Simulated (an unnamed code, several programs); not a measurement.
SrMg3Se4 as one 8-atom ordering (Pm-3m) on the rocksalt lattice, relaxed with PBE in the unnamed code (plane waves, PAW): the symmetry is Pm-3m (No. 221, cubic); conventional cell a = 5.770 Å, 24.01 Å³ an atom. Around Mg lie 6 Se at 2.89 Å; around Se lie 4 Mg at 2.89 Å and 2 Sr at 2.89 Å; around Sr lie 6 Se at 2.89 Å; around Se lie 6 Mg at 2.89 Å. The cell was then scaled with its shape and fractional coordinates held. Note: simulated data, non-magnetic, for a generated structure that need not be the stable one.

| V (Å³/atom) | E (meV/atom) |
| --- | --- |
| 22.573 | 16.16 |
| 23.293 | 3.92 |
| 24.013 | 0.00 |
| 25.454 | 12.47 |

(1) Pass a cubic E = c₀ + c₁u + c₂u² + c₃u³, with u = V − 23.833 Å³, through these points.

(2) Where is the minimum, and what bulk modulus follows?

(3) Predict the energy and the pressure at the withheld volume, 24.734 Å³.

## Answers

(1) c₀ = 0.26, c₁ = -2.741, c₂ = 7.181, c₃ = -0.5209 (meV and Å³).

(2) dE/du = 0 at u = +0.195, so V₀ = 24.03 Å³. B = V₀ d²E/dV² = 24.03 × (2c₂ + 6c₃u) = 24.03 × 13.752 = 330 meV/Å³, and 1 meV/Å³ is 0.16022 GPa: 53 GPa. A third-order Birch-Murnaghan fit to all five points gives 24.03 Å³ and 52 GPa.

(3) With u = +0.901: E ≈ 3.24 meV and P = −dE/dV ≈ -1.43 GPa. The run gives 3.19 meV and, from its stress, -1.42 GPa.

Timing: 5 of the runs behind this (PBE single point; inputs of 8 atoms) needed 4.3 to 4.6 s of wall time each (median 4.5 s), on 2 threads of Arm Neoverse V1. Launch command: `dft run input.yaml --threads 2 --pin off --max-ram 3686MiB --backend cpu --events-out ev --progress --plain --runs-dir out`. The hosts were shared, so the times are rough. The unnamed code was a development build.
